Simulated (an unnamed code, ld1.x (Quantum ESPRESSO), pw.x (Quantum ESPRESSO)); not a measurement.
Ag (Z = 47): does the TM potential hold in the solid?

ld1.x (Quantum ESPRESSO) 7.5 input, shortened:

```
&input
   title='Ag', zed=47., rel=1, dft='PBE', iswitch=3,
   config='[Kr] 4d10 5s1 5p0'
 /
 &inputp
   pseudotype=2, tm=.true., lloc=0,
   nlcc=.false.
 /
3
5P  2  1   0.00   0.00  3.35  3.35  0.0
4D  3  2  10.00   0.00  1.20  1.20  0.0
5S  1  0   1.00   0.00  2.75  2.75  0.0
 &test
   configts(1)='4d10 5s1 5p0'
 /
```

Atomic tests: cutoffs needed: 80 Ry and 100 Ry (the cutoffs (Ry, on a coarse ladder) from which the occupation-weighted sum of valence levels, in a spherical-Bessel basis at the reference potential, stays within 10 and 1 mRy of its value at 400 Ry); ghost test: no extra level below or beside the all-electron valence levels (p, d, s, f tested) (spherical-Bessel basis up to 400 Ry, 20 bohr box); configuration tests: 1 of 7 tests not solved or not reliable.

Crystal test: sc Ag in pw.x 7.5, no spin, 12³ k-points, Fermi–Dirac smearing 0.01 Ry, cutoffs 120/480 Ry. The reference is all-electron LAPW (unnamed code) with the same functional, mesh and smearing; V0 and B0 come from Birch–Murnaghan fits to the pressures at five volumes. Errors are pseudo minus all-electron; Δ is the rms difference of the E(V) curves that follow from these fits, minima aligned, over ±6 % about the mean V0. Mesh and smearing are coarse, so the numbers serve the comparison and aren't converged zero-temperature values; the lattice is a test structure that the element need not adopt.

```
V (Å³/atom)  P all-electron (GPa)  P pseudo (GPa)
     19.838                  3.74            5.58
     20.360                  1.63            3.23
     20.882                 -0.15            1.25
     21.404                 -1.65           -0.43
     21.926                 -2.91           -1.84
```

All-electron: a0 = 2.752 Å (V0 = 20.84 Å³/atom), B0 = 66.2 GPa.

Pseudopotential: mean pressure error (GPa): +1.42; a0 (Å): 2.770; a0 error (%): +0.68; B0 error (%): -0.9; Δ (meV/atom): 6.2. The largest radius (3.35 bohr) exceeds half the bond length (2.60 bohr), so the spheres overlap, which is one possible source of error among others. This is a poor potential for the solid. Atomic configuration tests: 1 of 7 tests not solved or not reliable.

Q: At the middle volume, how do free energy and pressure move when the wave cutoff is lowered (ecutrho kept at four times it)?

A:

```tsv
cutoff (Ry)	shift of F (meV/atom)	shift of P (GPa)
54	+2621.1	-94.13
72	+205.9	-11.81
96	+2.0	-0.09
```

The run at the middle volume (84 k-points, 7 iterations) took about 32 s on one core of a shared host (Neoverse-V1, 32 threads, 247 GiB, load 17).
